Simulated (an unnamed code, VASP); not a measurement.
**In2Se: VASP beside the unnamed code**

```xyz
3
Lattice="0.0000 3.4948 3.4948 3.4948 0.0000 3.4948 3.4948 3.4948 0.0000" Properties=species:S:1:pos:R:3 pbc="T T T"
Se    0.0000    0.0000    0.0000
In    1.7474    1.7474    1.7474
In    5.2422    5.2422    5.2422
```

The cell was built by a generator and needn't be a form met in nature.

Alike in both runs: task relaxation of cell and atoms; functional PBE; k mesh 5 × 5 × 5; no spin polarisation.

|  | VASP | unnamed code |
| --- | --- | --- |
| version | VASP 6.6.1 | unnamed code |
| potentials or method | VASP PAW PBE potentials, release 64 (Se, In_d) | PAW plane waves |
| plane-wave cutoff (eV) | 600 | 420 |
| occupations | tetrahedron | tetrahedron-uncorrected |
| valence electrons in the cell | 32 | 42 |

```csv
,VASP,unnamed code,unnamed code less VASP
"gap on the k mesh at the Fermi level, each at its own relaxed structure (eV)",0.28,0.28,0.000
relaxed volume (Å³/atom),33.26,33.24,-0.016
relaxed cell length with the largest relative difference (Å),5.206,5.205,-0.0008
energy change over the relaxation (meV/atom),-71,-72,-0.3
```

The two sets of potentials don't hold the same shells in valence. The unnamed code warned: «band_table_not_solved_further».

Caveats: the volume moved by over 15 %; spin-orbit coupling is left out, which moves the levels of the heavy elements; an odd mesh through Γ misses points on the zone boundary, where band edges often lie.
